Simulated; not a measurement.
input.yaml

```yaml
crystal:
  lattice:
    - [0.0, 2.5389309546, 2.5389309546]
    - [2.5389309546, 0.0, 2.5389309546]
    - [2.5389309546, 2.5389309546, 0.0]
  atoms:
    - { symbol: Co, position: [0.125, 0.125, 0.125], spin: 1.745 }
    - { symbol: Co, position: [0.875, 0.875, 0.875], spin: 1.745 }
hamiltonian:
  xc: pbe
  pseudopotentials:
    kind: paw
    paw:
      Co: "pseudopotentials/Co.paw"
basis:
  ecutwfc: 420
  fft_grid_basis: typed
kpoints:
  mp_grid: { grid: [6, 6, 6], shift: [0, 0, 0] }
magnetization:
  spin_polarized: true
scf:
  occupations: { method: fermi_dirac, width: 0.1 }
```

Terminal output

```
Engine: dft, x86_64-unknown-linux-gnu
Pseudopotentials: kind: paw
Pseudopotential: Co, paw, valence charge 17, recommended cutoff 420 eV (normal) 
Functional definition: PBE
  parameter kappa = 0.804
  parameter beta = 0.06672455060314922
  exchange = pbe_x(kappa = kappa, mu = beta*pi^2/3)
  correlation = pbe_c(beta = beta)
Crystal: 2 atoms, lattice volume = 32.733 Å³
Basis set: ecut = 420 eV, 609 PW (Γ)
Bands: 23, of which v1, the nominal top of the filled ones, is band 17 counted from 1 (16 counted from 0)
Symmetry: 48 space group operations
Space group: Fd-3m (ITA 227), of the structure as read, at distance tolerance 3.2e-5 Å
Magnetic group: BNS 227.128 (UNI 1630), of the structure as read, at distance tolerance 3.2e-5 Å
k-points: 16 of 216
Non-local potential: Co, projectors of the file, l = 0: 3, l = 1: 2, l = 2: 3, l = 3: 1
PAW form: soft (Blöchl's): semilocal exchange-correlation on the pseudo side does not see the compensation charge
PAW one-centre angular grid: Co, 590 points (default); XC on 64 Gauss nodes
Initial density: superposition of atomic densities (chi_scale 0.1, normalization cell)
Starting moments: Σ|m| = 3.49 μB on 2 of 2 sites
Initial wavefunctions: pseudopotential atomic-orbital guess
Functional: x = pbe(κ = 0.804, μ = 0.2195149727645171), c = pbe(β = 0.06672455060314922)
iter 1 solved again at ethr=9.88e-4 eV; its pass at ethr=3.10e-3 eV (dr2=3.36e-1 eV) is discarded
SCF iter   1: F=—  HF=-10247.715208 eV  |F-HF|=—  |Δ(HF+E_count)|=         —  Δρ=4.55e-2 (↑1.47e-2 ↓4.55e-2)  dr2=3.40e-1  dr2_m=1.87e-1  M=3.400 μB ∫|m|=3.460 μB  β_m=0.30  ethr=9.88e-4  ⟨swp⟩=1.0  Hψ=3816  notcnv=0
Mixer restart at iter 1: flushing history
spin=Collinear: Kerker preconditioning applied to the charge; magnetization (m = ρ↑ − ρ↓) channel mixes plain (no charge-response kernel on spin).
SCF iter   2: F=—  HF=-10248.182100 eV  |F-HF|=—  |Δ(HF+E_count)|=   4.67e-1  Δρ=3.17e-2 (↑3.17e-2 ↓2.67e-2)  dr2=2.39e-1  dr2_m=2.01e-1  M=3.466 μB ∫|m|=3.572 μB  β_m=0.61  ethr=9.88e-4  ⟨swp⟩=2.1  Hψ=939  notcnv=0
SCF iter   3: F=—  HF=-10249.270777 eV  |F-HF|=—  |Δ(HF+E_count)|=    1.09e0  Δρ=2.42e-2 (↑2.42e-2 ↓1.09e-2)  dr2=3.23e-1  dr2_m=4.06e-2  M=3.405 μB ∫|m|=3.578 μB  β_m=0.81  ethr=7.04e-4  ⟨swp⟩=2.3  Hψ=1187  notcnv=0
SCF iter   4: F=—  HF=-10249.749873 eV  |F-HF|=—  |Δ(HF+E_count)|=   4.79e-1  Δρ=1.99e-2 (↑1.99e-2 ↓9.90e-3)  dr2=2.78e-1  dr2_m=8.94e-3  M=3.327 μB ∫|m|=3.553 μB  β_m=0.90  ethr=7.04e-4  ⟨swp⟩=2.1  Hψ=1108  notcnv=0
SCF iter   5: F=—  HF=-10249.744932 eV  |F-HF|=—  |Δ(HF+E_count)|=   4.94e-3  Δρ=1.28e-2 (↑3.04e-3 ↓1.28e-2)  dr2=2.83e-2  dr2_m=1.12e-2  M=3.287 μB ∫|m|=3.527 μB  β_m=0.95  ethr=7.04e-4  ⟨swp⟩=2.4  Hψ=1323  notcnv=0
SCF iter   6: F=—  HF=-10249.738940 eV  |F-HF|=—  |Δ(HF+E_count)|=   5.99e-3  Δρ=6.77e-3 (↑4.61e-3 ↓6.77e-3)  dr2=2.46e-2  dr2_m=4.69e-4  M=3.295 μB ∫|m|=3.552 μB  β_m=0.98  ethr=8.32e-5  ⟨swp⟩=1.5  Hψ=913  notcnv=0
SCF iter   7: F=—  HF=-10249.742019 eV  |F-HF|=—  |Δ(HF+E_count)|=   3.08e-3  Δρ=2.36e-3 (↑2.36e-3 ↓1.18e-3)  dr2=3.72e-4  dr2_m=9.08e-4  M=3.313 μB ∫|m|=3.575 μB  β_m=0.99  ethr=7.25e-5  ⟨swp⟩=2.0  Hψ=1123  notcnv=0
SCF iter   8: F=—  HF=-10249.742176 eV  |F-HF|=—  |Δ(HF+E_count)|=   1.57e-4  Δρ=7.07e-4 (↑5.44e-4 ↓7.07e-4)  dr2=1.02e-5  dr2_m=1.14e-4  M=3.313 μB ∫|m|=3.573 μB  β_m=0.99  ethr=1.09e-6  ⟨swp⟩=2.0  Hψ=1292  notcnv=0
SCF iter   9: F=—  HF=-10249.742175 eV  |F-HF|=—  |Δ(HF+E_count)|=   5.16e-7  Δρ=1.03e-4 (↑1.03e-4 ↓7.32e-5)  dr2=1.08e-6  dr2_m=2.16e-6  M=3.312 μB ∫|m|=3.570 μB  β_m=1.00  ethr=2.99e-8  ⟨swp⟩=2.2  Hψ=1113  notcnv=0
SCF iter  10: F=—  HF=-10249.742176 eV  |F-HF|=—  |Δ(HF+E_count)|=   1.10e-6  Δρ=2.34e-5 (↑2.34e-5 ↓2.33e-5)  dr2=4.50e-7  dr2_m=1.14e-10  M=3.312 μB ∫|m|=3.571 μB  β_m=1.00  ethr=3.18e-9  ⟨swp⟩=1.8  Hψ=879  notcnv=0
SCF iter  11: F=—  HF=-10249.742176 eV  |F-HF|=—  |Δ(HF+E_count)|=   4.91e-9  Δρ=1.37e-6 (↑1.37e-6 ↓1.19e-6)  dr2=8.41e-10  dr2_m=8.77e-11  M=3.312 μB ∫|m|=3.571 μB  β_m=1.00  ethr=1.32e-9  ⟨swp⟩=2.0  Hψ=1005  notcnv=0
SCF iter  12: F=-10249.742176 eV  HF=-10249.742176 eV  |F-HF|=3.64e-11  |Δ(HF+E_count)|=   1.78e-9  Δρ=3.56e-7 (↑3.56e-7 ↓2.20e-7)  dr2=7.33e-11  dr2_m=2.95e-12  M=3.312 μB ∫|m|=3.571 μB  ethr=2.47e-12  ⟨swp⟩=1.0  Hψ=2165  notcnv=0
SCF 1 converged in 12 iterations: F = -10249.742176 eV  dr2 = 7.33e-11
SCF converged after 12 iterations
Magnetization: 3.3124 μB (18.6562 up, 15.3438 down)
Absolute magnetization: 3.5722 μB (∫|ρ↑−ρ↓|, with the PAW one-centre terms)
Spin contamination: 0.0690 ħ² per cell (⟨S²⟩ above its minimum at these occupations)
Per-site moments (μB) at R_I (Å): [(1.6846120253274355, 0.9069962158695385), (1.6846120253274355, 0.9069962158695385)]
Free energy (F): -10249.742176 eV
Harris-Foulkes:  -10249.742176 eV  (|F-HF|=3.64e-11)
Internal energy: -10249.676351 eV  (E = F + TS)
E sigma→0 (E₀):  -10249.709264 eV
Entropy (-TS):   -0.065825 eV (-32.913 meV/atom)
Fermi energy:    10.874418 eV
--- Per-component energies (eV) ---
  E_band       = -743.370472
  E_kinetic    = 907.840189
  E_local      = -7444.002108  (includes V_loc(G=0)·N_el)
  E_nonlocal   = 917.533121
  E_hartree    = 3136.893709
  E_xc         = -314.428742
  E_vxc        = -405.435877  (∫ρ·V_xc dr)
  E_paw        = -3038.830473  (= ΣΔE_a)
  E_vpaw       = -993.092486  (= ΣTr[D̂ρ^β])
  E_aug_tail   = 0.000200  (compensation charges beyond the density's cutoff)
  E_ewald      = -4414.682248
  E_smearing   = -0.065825  (= −TS)
  E_closure    = 0.000000  (closes the sum)
  Σ components = -10249.742176   (vs F -10249.742176, Δ=0.00e0)
```

Launched by

```sh
dft run input.yaml --threads 4 --pin off --max-ram 8192MiB --backend cpu --events-out ev --progress --plain --runs-dir out
```

On 4 threads of Intel(R) Xeon(R) 6975P-C (Granite Rapids) (shared host) this took about 0.6 s of wall time and 1.5 s of CPU time, with 0.33 GiB at the peak.
